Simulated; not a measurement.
## Is this ZrTi₂C₃ stable against decomposition?

Computed with an electronic-structure code, DFT PBE, scalar-relativistic, plane waves, PAW. Settings: cutoff 420 eV, Γ-centred meshes spaced at most about 0.3 Å⁻¹, and about 0.25 Å⁻¹ or finer for metals (2π included), Gaussian smearing. No spin polarisation.

Formation energies are uncorrected and refer to the elements' standard structures at the same level.

Temperature and zero-point effects are left out. The reference form of C is held partly by dispersion forces, which this level lacks.

The competitors are the elements and 10 reference phases of this chemical system (from databases or known types, among them Ti2C, Ti3C2, Ti8C5, TiC, Zr10C9, ZrC, ZrTi, ZrTi2), relaxed at the same level; other known phases may be missing.

The candidate was reached from: Zr and Ti ordered on rock salt sites.

```
Zr Ti C
1.0
    -1.58780    1.58780    6.68661
     1.58780   -1.58780    6.68661
     1.58780    1.58780   -6.68661
Zr Ti C
1 2 3
Direct
  0.00000 0.00000 0.00000
  0.67046 0.67046 0.00000
  0.32954 0.32954 0.00000
  0.82791 0.82791 0.00000
  0.50000 0.50000 0.00000
  0.17209 0.17209 0.00000
```

The lowest competing mixture at this composition:

```tsv
phase	space group	source	share of atoms	ΔE_f (eV/atom)
TiC	Fm-3m (No. 225)	textbook type	0.6667	-0.831
ZrC	Fm-3m (No. 225)	textbook type	0.3333	-0.858
```

Question: What are the hull's energy here, the candidate's formation energy and its margin?

Answer: The hull lies at -0.840 eV/atom, the weighted sum of the last column. The candidate has -0.762 eV/atom, which is 78 meV/atom above it. The candidate matches no cell in the subsets of the Crystallography Open Database and the Materials Project at hand. It is metastable at best. Checks: no imaginary mode at Γ (other wave vectors untested).
